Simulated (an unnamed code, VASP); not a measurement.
**NaGa (linear Na-Ga chain) in two plane-wave programs**

One calculation is typed for both programs; each brings its own data sets. How far apart do they land? The structure shown is the end of the unnamed-code relaxation below.

Calculated with the unnamed code; plane waves, with VASP 6.6.1 beside it; PBE.

## Step 1: The starting structure

The cell holds 2 atoms: 1 Na and 1 Ga. Cell: a = 7.500 Å, b = 7.500 Å, c = 6.345 Å, α = 90.0°, β = 90.0°, γ = 90.0°. Vacuum lies along a and b. The structure's axis is c.

## Step 2: unnamed code: relaxation, PBE

The unnamed code runs on its default PAW (the set named soft_2) files.

This run makes the geometry at which the two programs are then compared.

File input.yaml:

```yaml
crystal:
  lattice:
    - [7.5, 0.0, 0.0]
    - [0.0, 7.5, 0.0]
    - [0.0, 0.0, 5.5872]
  atoms:
    - { symbol: Na, position: [0.5, 0.5, 0.0], spin: 0.5 }
    - { symbol: Ga, position: [0.5, 0.5, 0.5], spin: 0.5 }
magnetization:
  spin_polarized: true
kpoints:
  mp_grid: { grid: [1, 1, 15] }
scf:
  occupations: { method: fermi_dirac, width: 0.05 }
hamiltonian:
  xc: pbe
relax:
  cell: { fix: [a, b, alpha, beta, gamma] }
  max_steps: 60
```

Run with:

```bash
dft run input.yaml --threads 4 --pin off --max-ram 8192MiB --backend cpu --events-out ev --progress --plain --runs-dir out
```

Numbers of over 12 decimals in the logs are rounded to 6 here.

The log of the run:

```text
Engine: dft, aarch64-unknown-linux-gnu
Pseudopotentials: kind: paw
Pseudopotential: Na, paw, valence charge 9, recommended cutoff 420 eV (normal), Na.paw
Pseudopotential: Ga, paw, valence charge 13, recommended cutoff 420 eV (normal), Ga.paw
Functional definition: PBE
  parameter kappa = 0.804
  parameter beta = 0.066725
  exchange = pbe_x(kappa = kappa, mu = beta*pi^2/3)
  correlation = pbe_c(beta = beta)
Crystal: 2 atoms, lattice volume = 314.280 Å³
Basis set: ecut = 420 eV, 6195 PW (Γ), exchange–correlation on 108×108×80 points (8 copies of the dense FFT grid, shifted against one another)
Bands: 16, of which v1, the nominal top of the filled ones, is band 11 counted from 1 (10 counted from 0)
Symmetry: 16 space group operations
Space group: P4/mmm (ITA 123), of the structure as read, at distance tolerance 6.8e-5 Å
Magnetic group: BNS 123.339 (UNI 999), of the structure as read, at distance tolerance 6.8e-5 Å
k-points: 8 of 15
Non-local potential: Na, projectors of the file, l = 0: 3, l = 1: 2, l = 2: 1
Non-local potential: Ga, projectors of the file, l = 0: 2, l = 1: 2, l = 2: 3, l = 3: 1
PAW form: soft (Blöchl's): semilocal exchange-correlation on the pseudo side does not see the compensation charge
PAW one-centre angular grid: Na, 110 points (default); XC on 64 Gauss nodes
PAW one-centre angular grid: Ga, 590 points (default); XC on 64 Gauss nodes
Initial density: superposition of atomic densities (neutral atoms: chi_scale 0, normalization atom)
Starting moments: Σ|m| = 1 μB on 2 of 2 sites
Initial wavefunctions: pseudopotential atomic-orbital guess
Functional: x = pbe(κ = 0.804, μ = 0.219515), c = pbe(β = 0.066725)
SCF iter   1: F=—  HF=-5267.091493 eV  |F-HF|=—  |Δ(HF+E_count)|=         —  Δρ=1.90e-2 (↑1.90e-2 ↓1.88e-2)  dr2=1.02e0  dr2_m=9.19e-1  M=0.144 μB ∫|m|=0.158 μB  β_m=0.30  ethr=3.10e-3  ⟨swp⟩=6.1  Hψ=1258  notcnv=0
preconditioner: auto → LDOS  [metal: Δε(μ)=0.104 eV  Ē_g=5.512 eV  σ=0.050 eV  W_gap=0.48  n_scr=30 (ndim 8)  ℏωp=4.2 eV  f_vac=0.600  D(μ)=2.54/eV (n_scr^D=10)]
spin=Collinear: LDOS preconditioning applied to the charge; magnetization (m = ρ↑ − ρ↓) channel mixes plain (no charge-response kernel on spin).
SCF iter   2: F=—  HF=-5267.028689 eV  |F-HF|=—  |Δ(HF+E_count)|=   6.28e-2  Δρ=1.34e-2 (↑1.34e-2 ↓1.32e-2)  dr2=5.53e-1  dr2_m=4.57e-1  M=0.211 μB ∫|m|=0.220 μB  β_m=0.30  ethr=3.10e-3  ⟨swp⟩=2.0  Hψ=416  notcnv=0
SCF iter   3: F=—  HF=-5266.896254 eV  |F-HF|=—  |Δ(HF+E_count)|=   1.32e-1  Δρ=9.42e-3 (↑8.93e-3 ↓9.42e-3)  dr2=3.28e-2  dr2_m=2.30e-1  M=0.307 μB ∫|m|=0.313 μB  β_m=0.30  ethr=2.51e-3  ⟨swp⟩=2.1  Hψ=365  notcnv=0
SCF iter   4: F=—  HF=-5266.990503 eV  |F-HF|=—  |Δ(HF+E_count)|=   9.42e-2  Δρ=6.44e-3 (↑6.44e-3 ↓6.40e-3)  dr2=2.76e-2  dr2_m=1.16e-1  M=0.337 μB ∫|m|=0.341 μB  β_m=0.30  ethr=1.49e-4  ⟨swp⟩=2.4  Hψ=409  notcnv=0
SCF iter   5: F=—  HF=-5267.009704 eV  |F-HF|=—  |Δ(HF+E_count)|=   1.92e-2  Δρ=4.58e-3 (↑4.58e-3 ↓4.47e-3)  dr2=6.96e-4  dr2_m=5.87e-2  M=0.376 μB ∫|m|=0.379 μB  β_m=0.30  ethr=1.25e-4  ⟨swp⟩=3.0  Hψ=404  notcnv=0
SCF iter   6: F=—  HF=-5267.017783 eV  |F-HF|=—  |Δ(HF+E_count)|=   8.08e-3  Δρ=3.23e-3 (↑3.22e-3 ↓3.23e-3)  dr2=2.34e-4  dr2_m=2.99e-2  M=0.406 μB ∫|m|=0.407 μB  β_m=0.30  ethr=3.16e-6  ⟨swp⟩=2.0  Hψ=448  notcnv=0
SCF iter   7: F=—  HF=-5267.022694 eV  |F-HF|=—  |Δ(HF+E_count)|=   4.91e-3  Δρ=2.32e-3 (↑2.29e-3 ↓2.32e-3)  dr2=5.70e-5  dr2_m=1.53e-2  M=0.433 μB ∫|m|=0.434 μB  β_m=1.00  ethr=1.06e-6  ⟨swp⟩=2.0  Hψ=480  notcnv=0
SCF iter   8: F=—  HF=-5267.025364 eV  |F-HF|=—  |Δ(HF+E_count)|=   2.67e-3  Δρ=3.85e-4 (↑3.85e-4 ↓2.99e-4)  dr2=9.81e-4  dr2_m=2.40e-4  M=0.509 μB ∫|m|=0.511 μB  β_m=1.00  ethr=2.59e-7  ⟨swp⟩=3.0  Hψ=533  notcnv=0
SCF iter   9: F=—  HF=-5267.029179 eV  |F-HF|=—  |Δ(HF+E_count)|=   3.81e-3  Δρ=4.02e-4 (↑4.00e-4 ↓4.02e-4)  dr2=3.08e-3  dr2_m=1.39e-4  M=0.562 μB ∫|m|=0.565 μB  β_m=1.00  ethr=2.59e-7  ⟨swp⟩=2.0  Hψ=458  notcnv=0
SCF iter  10: F=—  HF=-5267.030972 eV  |F-HF|=—  |Δ(HF+E_count)|=   1.79e-3  Δρ=4.14e-4 (↑3.83e-4 ↓4.14e-4)  dr2=3.81e-3  dr2_m=7.03e-5  M=0.595 μB ∫|m|=0.597 μB  β_m=1.00  ethr=2.59e-7  ⟨swp⟩=2.0  Hψ=455  notcnv=0
[...]
spin-set hold released at iteration 12 (site moments contracting): the magnetisation degrees of freedom join the quasi-Newton model from the next iteration; the mixer history was flushed
[...]
the starting moments were not kept: the SCF closed with an absolute magnetisation of 4.1e-5 μB, where they sum to 1 μB in size (2 sites). That is at most 0.1 of that sum. Measured as dr2_m measures the in/out step, that magnetisation stands 7.6e-11 eV from none, at or under the dr2_threshold of 8.8e-9 eV: it is no larger than a step whose dr2_m would equal this threshold.
SCF 7 converged in 11 iterations: F = -5267.213010 eV  dr2 = 1.45e-12
relax step   7: F+E_penalty+E_count = -5267.21301013 eV  Δ(F+E_penalty+E_count) = -3.717e-4 eV  max|allowed force component| = 0.000e0 eV/Å  Δτ_max = 0.0000 Å  P = -0.113 GPa  Ω = 356.898 Å³  energy of the carried Pulay correction = -2.328e-5 eV  fix = [a, b, alpha, beta, gamma]  reactions: a -0.173, b -0.173 GPa  (11 SCF iters, dr2 threshold 8.77e-9 eV, accepted)
[...]
preconditioner: auto → LDOS  [metal: Δε(μ)=0.151 eV  Ē_g=4.890 eV  σ=0.050 eV  W_gap=0.50  n_scr=30 (ndim 8)  ℏωp=3.9 eV  f_vac=0.661  D(μ)=2.65/eV (n_scr^D=6)]
spin=Collinear: LDOS preconditioning applied to the charge; magnetization (m = ρ↑ − ρ↓) channel mixes plain (no charge-response kernel on spin).
[...]
preconditioner: auto → Resta (q_TF=auto, 1.715 Å⁻¹)  ε∞=1.6  [insulator: Δε(μ)=0.152 eV  Ē_g=4.899 eV  σ=0.050 eV  W_gap=0.50  n_scr=30 (ndim 8)  ℏωp=3.9 eV  f_vac=0.662  D(μ)=2.63/eV (n_scr^D=6)  ε∞_Penn≈1.6  vacuum switching on, ρ_ref=1.7e-3 e/Å³]
spin=Collinear: Resta preconditioning applied to the charge; magnetization (m = ρ↑ − ρ↓) channel mixes plain (no charge-response kernel on spin).
[...]
SCF iter   9: F=—  HF=-5267.213062 eV  |F-HF|=—  |Δ(HF+E_count)|=   1.02e-7  Δρ=2.38e-7 (↑2.38e-7 ↓2.27e-7)  dr2=4.39e-9  dr2_m=1.80e-13  M=-0.000 μB ∫|m|=0.000 μB  β_m=0.97  ethr=3.30e-10  ⟨swp⟩=2.0  Hψ=288  notcnv=0
SCF iter  10: F=—  HF=-5267.213062 eV  |F-HF|=—  |Δ(HF+E_count)|=   2.60e-9  Δρ=5.47e-8 (↑4.97e-8 ↓5.47e-8)  dr2=8.47e-11  dr2_m=1.42e-13  M=-0.000 μB ∫|m|=0.000 μB  β_m=0.97  ethr=2.00e-11  ⟨swp⟩=2.0  Hψ=320  notcnv=0
SCF iter  11: F=—  HF=-5267.213034 eV  |F-HF|=—  |Δ(HF+E_count)|=   2.85e-5  Δρ=4.40e-7 (↑4.40e-7 ↓4.33e-7)  dr2=1.24e-8  dr2_m=1.11e-13  M=-0.000 μB ∫|m|=0.000 μB  β_m=0.97  ethr=1.00e-12  ⟨swp⟩=8.6  Hψ=1312  notcnv=0
SCF iter  12: F=—  HF=-5267.213034 eV  |F-HF|=—  |Δ(HF+E_count)|=   1.38e-8  Δρ=4.27e-7 (↑4.27e-7 ↓4.19e-7)  dr2=1.15e-8  dr2_m=1.05e-13  M=-0.000 μB ∫|m|=0.000 μB  β_m=0.98  ethr=1.00e-12  ⟨swp⟩=2.1  Hψ=280  notcnv=0
SCF iter  13: F=—  HF=-5267.213034 eV  |F-HF|=—  |Δ(HF+E_count)|=   3.09e-8  Δρ=3.70e-7 (↑3.70e-7 ↓3.63e-7)  dr2=8.94e-9  dr2_m=9.97e-14  M=-0.000 μB ∫|m|=0.000 μB  β_m=0.99  ethr=1.00e-12  ⟨swp⟩=2.4  Hψ=326  notcnv=0
SCF iter  14: F=—  HF=-5267.213034 eV  |F-HF|=—  |Δ(HF+E_count)|=   5.57e-8  Δρ=2.66e-7 (↑2.66e-7 ↓2.60e-7)  dr2=4.55e-9  dr2_m=7.62e-14  M=-0.000 μB ∫|m|=0.000 μB  β_m=1.00  ethr=1.00e-12  ⟨swp⟩=2.9  Hψ=334  notcnv=0
SCF iter  15: F=—  HF=-5267.213034 eV  |F-HF|=—  |Δ(HF+E_count)|=   5.95e-9  Δρ=2.79e-7 (↑2.79e-7 ↓2.73e-7)  dr2=4.91e-9  dr2_m=6.97e-14  M=-0.000 μB ∫|m|=0.000 μB  β_m=1.00  ethr=1.00e-12  ⟨swp⟩=3.0  Hψ=392  notcnv=0
SCF iter  16: F=—  HF=-5267.213034 eV  |F-HF|=—  |Δ(HF+E_count)|=   6.11e-8  Δρ=4.48e-8 (↑4.48e-8 ↓4.24e-8)  dr2=9.48e-11  dr2_m=2.73e-14  M=-0.000 μB ∫|m|=0.000 μB  β_m=1.00  ethr=1.00e-12  ⟨swp⟩=4.0  Hψ=526  notcnv=0
SCF iter  17: F=—  HF=-5267.213034 eV  |F-HF|=—  |Δ(HF+E_count)|=   6.20e-9  Δρ=9.75e-8 (↑9.75e-8 ↓9.34e-8)  dr2=5.73e-10  dr2_m=2.88e-14  M=-0.000 μB ∫|m|=0.000 μB  β_m=0.91  ethr=1.00e-12  ⟨swp⟩=2.5  Hψ=328  notcnv=0  recentre
SCF iter  18: F=-5267.213034 eV  HF=-5267.213034 eV  |F-HF|=4.55e-12  |Δ(HF+E_count)|=   7.26e-9  Δρ=4.72e-9 (↑4.21e-9 ↓4.72e-9)  dr2=3.27e-13  dr2_m=1.38e-14  M=-0.000 μB ∫|m|=0.000 μB  ethr=1.00e-12  ⟨swp⟩=4.0  Hψ=1062  notcnv=0
the starting moments were not kept: the SCF closed with an absolute magnetisation of 5.1e-6 μB, where they sum to 1 μB in size (2 sites). That is at most 0.1 of that sum. Measured as dr2_m measures the in/out step, that magnetisation stands 1.2e-12 eV from none, at or under the dr2_threshold of 2.0e-11 eV: it is no larger than a step whose dr2_m would equal this threshold.
SCF 8 converged in 18 iterations: F = -5267.213034 eV  dr2 = 3.27e-13
relax step   8: F+E_penalty+E_count = -5267.21303384 eV  Δ(F+E_penalty+E_count) = -2.371e-5 eV  max|allowed force component| = 2.524e-29 eV/Å  Δτ_max = 0.0000 Å  P = -0.113 GPa  Ω = 356.898 Å³  fix = [a, b, alpha, beta, gamma]  reactions: a -0.173, b -0.173 GPa  stress off target by 6.78e-3 GPa on what of the cell is left free  SCF on the basis re-selected at this cell (its energy is not comparable with the rows above)  (18 SCF iters)
basis re-selected at this cell: Δ(F+E_penalty+E_count) = -2.371e-5 eV, ΔP = -0.000 GPa vs the last step (what re-selecting the basis moved, of the pressure what is left beyond the Pulay correction that the steps carried, after the strain that the cell walked since its last selection, with what the two solves' SCF thresholds leave and, on support functions, any second-order correction that the steps lacked; it is no m [...]
SCF converged after 18 iterations
Magnetization: -0.0000 μB (11.0000 up, 11.0000 down)
Absolute magnetization: 0.0000 μB (∫|ρ↑−ρ↓|, with the PAW one-centre terms)
Spin contamination: 0.0000 ħ² per cell (⟨S²⟩ above its minimum at these occupations)
Per-site moments (μB) at R_I (Å): [(-1.253477211882794e-7, 1.308627), (-1.91285704434584e-6, 1.308627)]
Free energy (F): -5267.213034 eV
Harris-Foulkes:  -5267.213034 eV  (|F-HF|=4.55e-12)
Internal energy: -5267.186540 eV  (E = F + TS)
E sigma→0 (E₀):  -5267.199787 eV
Entropy (-TS):   -0.026494 eV (-13.247 meV/atom)
Fermi energy:    -1.334869 eV
--- Per-component energies (eV) ---
  E_band       = -458.598400
  E_kinetic    = 232.291246
  E_local      = -5391.621401  (includes V_loc(G=0)·N_el)
  E_nonlocal   = 535.249561
  E_hartree    = 2355.124284
  E_xc         = -105.438025
  E_vxc        = -103.885754  (∫ρ·V_xc dr)
  E_paw        = -2245.924568  (= ΣΔE_a)
  E_vpaw       = -440.880519  (= ΣTr[D̂ρ^β])
  E_aug_tail   = -0.000142  (compensation charges beyond the density's cutoff)
  E_ewald      = -646.867496
  E_smearing   = -0.026494  (= −TS)
  E_closure    = 0.000000  (closes the sum)
  Σ components = -5267.213034   (vs F -5267.213034, Δ=0.00e0)
--- Forces (eV/Å), atoms counted from 1 ---
  atom   1  Na     0.00000000     0.00000000     0.00000000
  atom   2  Ga     0.00000000     0.00000000     0.00000000
  max |Σ_I F_I| component: 5.05e-29 eV/Å
--- Stress (GPa, compression-positive) ---
       -0.173309       0.000000       0.000000
        0.000000      -0.173309       0.000000
        0.000000       0.000000       0.006778
  P = ⅓ Tr σ = -0.1133 GPa (-1.133 kbar)
--- Relaxed structure (6 steps of the walk, 6 accepted, 2 SCFs on fresh bases) ---
  F+E_penalty+E_count = -5267.21303384 eV   max|allowed force component| = 2.524e-29 eV/Å   (the final SCF, on the basis selected at the relaxed cell)
  cell:  # Å, volume = 356.8983 Å³
    - [7.5, 0.0, 0.0]
    - [0.0, 7.5, 0.0]
    - [0.0, 0.0, 6.344858]
  atoms:
    - { symbol: Na, position: [0.5, 0.5, 0.0] }
    - { symbol: Ga, position: [0.5, 0.5, 0.500000] }
```

Elapsed: 20 s, on 4 threads of Arm Neoverse V2, shared host; peak memory 0.6 GiB.

## Step 3: VASP: single point, PBE

The same cell, functional, mesh and smearing now go to VASP, with its own data sets.

Lines of VASP's logs that name or quote its potential files are left out.

File INCAR:

```
SYSTEM = NaGa
PREC = Accurate
ENCUT = 500
EDIFF = 1E-06
NELM = 200
ISMEAR = -1
SIGMA = 0.05
LREAL = .FALSE.
ALGO = Normal
GGA = PE
NBANDS = 17
ISPIN = 2
MAGMOM = -0 -0
LORBIT = 11
LWAVE = .FALSE.
LCHARG = .FALSE.
ISIF = 2
LASPH = .TRUE.
GGA_COMPAT = .FALSE.
```

File POSCAR:

```
NaGa
1.0
    7.5000000000      0.0000000000      0.0000000000
    0.0000000000      7.5000000000      0.0000000000
    0.0000000000      0.0000000000      6.3448583647
Na Ga
1 1
Direct
    0.5000000000      0.5000000000      0.0000000000
    0.5000000000      0.5000000000      0.5000000000
```

File KPOINTS:

```
Automatic mesh
0
Gamma
1 1 15
0 0 0
```

Potentials, in the order of the species: Na_pv and Ga_d (PBE family, release 64).

Run with:

```bash
mpirun -np 1 vasp_std
```

The log of the run:

```text
[banner, memory and clock lines left out]
running    1 mpi-ranks, on    1 nodes
 distrk:  each k-point on    1 cores,    1 groups
 distr:  one band on    1 cores,    1 groups

 POSCAR found type information on POSCAR NaGa
 POSCAR found :  2 types and       2 ions
 LDA part: xc-table for (Slater+PW92), standard interpolation
 POSCAR, INCAR and KPOINTS ok, starting setup
 FFT: planning ... GRIDC
 FFT: planning ... GRID_SOFT
 FFT: planning ... GRID
 WAVECAR not read
 entering main loop
       N       E                     dE             d eps       ncg     rms          rms(c)
DAV:   1     0.923382043894E+02    0.92338E+02   -0.85891E+03   672   0.836E+02
DAV:   2     0.236769286742E+01   -0.89971E+02   -0.89502E+02   648   0.210E+02
DAV:   3    -0.208314494261E+01   -0.44508E+01   -0.44323E+01   653   0.572E+01
DAV:   4    -0.218169333530E+01   -0.98548E-01   -0.98536E-01   616   0.101E+01
DAV:   5    -0.218510614564E+01   -0.34128E-02   -0.34128E-02   633   0.177E+00    0.202E+00
DAV:   6    -0.207549127522E+01    0.10961E+00   -0.67176E-02   602   0.131E+00    0.122E+00
DAV:   7    -0.198929797158E+01    0.86193E-01   -0.26519E-01   613   0.196E+00    0.312E-01
DAV:   8    -0.199904305324E+01   -0.97451E-02   -0.26862E-02   564   0.929E-01    0.218E-01
DAV:   9    -0.199602664308E+01    0.30164E-02   -0.93332E-03   549   0.403E-01    0.625E-02
DAV:  10    -0.199730589274E+01   -0.12792E-02   -0.21787E-03   637   0.161E-01    0.543E-02
DAV:  11    -0.199836385434E+01   -0.10580E-02   -0.79064E-04   619   0.122E-01    0.318E-02
DAV:  12    -0.199843318965E+01   -0.69335E-04   -0.16775E-04   553   0.705E-02    0.117E-02
DAV:  13    -0.199851157620E+01   -0.78387E-04   -0.67372E-05   616   0.259E-02    0.868E-03
DAV:  14    -0.199851118086E+01    0.39533E-06   -0.15806E-05   511   0.157E-02    0.230E-03
DAV:  15    -0.199851569301E+01   -0.45121E-05   -0.58828E-06   424   0.105E-02    0.175E-03
DAV:  16    -0.199851555857E+01    0.13443E-06   -0.74729E-07   440   0.452E-03
   1 F= -.19985156E+01 E0= -.19851461E+01  d E =-.267389E-01  mag=    -0.0000
```

(Part 1 of 2 ends here.)

[Lines on the potential files, build, host, timing and source positions are cut from VASP's logs without a mark.]

[Logs are printed without paths, hosts, clocks, repeated set-up lines and the standing remarks that a program may print on its own settings, such as how far it seeks lower states.]

[Hosts, paths, dates, database ids (printed as entryN), source tags and the programs' standing remarks are cut or masked in the printed files.]

[VASP runs that did not converge can be left out without a line of their own.]
